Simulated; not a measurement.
Input

```yaml
crystal:
  lattice:
    - [2.9943899721, 0.0, 0.0]
    - [0.0, 2.9943899721, 0.0]
    - [0.0, 0.0, 2.9943899721]
  atoms:
    - { symbol: Cd, position: [0.0, 0.0, 0.0] }
hamiltonian:
  xc: pbe
  pseudopotentials:
    kind: paw_fr
    paw:
      Cd: "pseudopotentials/Cd.paw"
basis:
  ecutwfc: 420
  fft_grid_basis: typed
kpoints:
  mp_grid: { grid: [11, 11, 11], shift: [0, 0, 0] }
magnetization:
  noncollinear: true
  spin_orbit: true
scf:
  occupations: { method: fermi_dirac, width: 0.1 }
```

Output

```
Engine: dft, x86_64-unknown-linux-gnu
Pseudopotentials: kind: paw_fr
Pseudopotential: Cd, paw_fr, valence charge 20, recommended cutoff 420 eV (normal) 
Functional definition: PBE
  parameter kappa = 0.804
  parameter beta = 0.06672455060314922
  exchange = pbe_x(kappa = kappa, mu = beta*pi^2/3)
  correlation = pbe_c(beta = beta)
non-collinear run that drives no moment, with spin-orbit: no starting moment large enough to seed its density (crystal.atoms[].spin), no starting occupations that ask for one, no magnetisation constraint and no magnetic field, so the semilocal B_xc is pinned to zero
Crystal: 1 atoms, lattice volume = 26.849 Å³
Basis set: ecut = 420 eV, 515 PW (Γ)
Bands: 28, of which v1, the nominal top of the filled ones, is band 20 counted from 1 (19 counted from 0)
Symmetry: 48 space group operations + 48 with time reversal
Magnetic group: BNS 221.93 (UNI 1595), of the structure as read, at distance tolerance 3.0e-5 Å
k-points: 56 of 1331
Projection manifold: j_resolved (fully-relativistic pseudo-atomic orbitals)
Non-local potential: Cd, projectors of the file, l = 0: 3, l = 1: 4, l = 2: 4, l = 3: 2
PAW form: soft (Blöchl's): semilocal exchange-correlation on the pseudo side does not see the compensation charge
PAW one-centre angular grid: Cd, 590 points (default); XC on 64 Gauss nodes
Initial density: superposition of atomic densities (chi_scale 0.1, normalization cell)
Initial wavefunctions: pseudopotential atomic-orbital guess
Functional: x = pbe(κ = 0.804, μ = 0.2195149727645171), c = pbe(β = 0.06672455060314922)
SCF iter   1: F=—  HF=-8257.064348 eV  |F-HF|=—  |Δ(HF+E_count)|=         —  Δρ=1.95e-2  dr2=1.43e-1  dr2_m=0.00e0 (ungated)  ethr=3.10e-3  |M|=0.00e0 ∫|m|=0.00e0 μB  |m|>n=0.0e0 m-floor=0.0e0 τ_xc=0.0e0  β_m=0.30  ⟨swp⟩=7.3  Hψ=3834  notcnv=0  defer=30
SCF iter   2: F=—  HF=-8257.044323 eV  |F-HF|=—  |Δ(HF+E_count)|=   2.00e-2  Δρ=1.36e-2  dr2=7.55e-2  dr2_m=0.00e0 (ungated)  ethr=7.13e-4  |M|=0.00e0 ∫|m|=0.00e0 μB  |m|>n=0.0e0 m-floor=0.0e0 τ_xc=0.0e0  β_m=0.65  ⟨swp⟩=1.4  Hψ=1036  notcnv=0  defer=86
SCF iter   3: F=—  HF=-8257.024143 eV  |F-HF|=—  |Δ(HF+E_count)|=   2.02e-2  Δρ=2.10e-3  dr2=1.23e-3  dr2_m=0.00e0 (ungated)  ethr=3.77e-4  |M|=0.00e0 ∫|m|=0.00e0 μB  |m|>n=0.0e0 m-floor=0.0e0 τ_xc=0.0e0  β_m=0.75  ⟨swp⟩=2.0  Hψ=1213  notcnv=0  defer=86
SCF iter   4: F=—  HF=-8257.024553 eV  |F-HF|=—  |Δ(HF+E_count)|=   4.10e-4  Δρ=4.93e-4  dr2=4.42e-5  dr2_m=0.00e0 (ungated)  ethr=6.16e-6  |M|=0.00e0 ∫|m|=0.00e0 μB  |m|>n=0.0e0 m-floor=0.0e0 τ_xc=0.0e0  β_m=0.83  ⟨swp⟩=2.9  Hψ=1495  notcnv=0  defer=110
SCF iter   5: F=—  HF=-8257.024562 eV  |F-HF|=—  |Δ(HF+E_count)|=   8.87e-6  Δρ=2.67e-5  dr2=8.64e-8  dr2_m=0.00e0 (ungated)  ethr=5.00e-10  |M|=0.00e0 ∫|m|=0.00e0 μB  |m|>n=0.0e0 m-floor=0.0e0 τ_xc=0.0e0  β_m=0.91  ⟨swp⟩=2.0  Hψ=2401  notcnv=0
SCF iter   6: F=-8257.024562 eV  HF=-8257.024562 eV  |F-HF|=1.90e-8  |Δ(HF+E_count)|=   1.50e-7  Δρ=1.00e-5  dr2=2.05e-8  dr2_m=0.00e0 (ungated)  ethr=4.32e-10  |M|=0.00e0 ∫|m|=0.00e0 μB  |m|>n=0.0e0 m-floor=0.0e0 τ_xc=0.0e0  ⟨swp⟩=1.0  Hψ=2288  notcnv=0
SCF 1 converged in 6 iterations: F = -8257.024562 eV  dr2 = 2.05e-8
SCF converged after 6 iterations
Magnetization: |M| = 0.0000 μB,  M = (+0.0000, +0.0000, +0.0000) μB
Absolute magnetization: 0.0000 μB (∫|m|)
  site 0: m = (+0.0000, +0.0000, +0.0000) μB, |m| = 0.0000 μB  (R = 1.24 Å)
Free energy (F): -8257.024562 eV
Harris-Foulkes:  -8257.024562 eV  (|F-HF|=1.90e-8)
Internal energy: -8257.008743 eV  (E = F + TS)
E sigma→0 (E₀):  -8257.016652 eV
Entropy (-TS):   -0.015819 eV (-15.819 meV/atom)
Fermi energy:    10.895312 eV
--- Per-component energies (eV) ---
  E_band       = -463.997539
  E_kinetic    = 504.789862
  E_local      = -3365.533834  (includes V_loc(G=0)·N_el)
  E_nonlocal   = 29.988961
  E_hartree    = 1563.086166
  E_xc         = -176.758476
  E_vxc        = -221.629488  (∫ρ·V_xc dr)
  E_paw        = -4083.739955  (= ΣΔE_a)
  E_vpaw       = -537.796397  (= ΣTr[D̂ρ^β])
  E_aug_tail   = 0.000014  (compensation charges beyond the density's cutoff)
  E_ewald      = -2728.841480
  E_smearing   = -0.015819  (= −TS)
  E_closure    = -0.000000  (closes the sum)
  Σ components = -8257.024562   (vs F -8257.024562, Δ=0.00e0)
```

Time and hardware: the run behind this took 7.2 s of wall time on one thread (processor not recorded). The program was a development build.
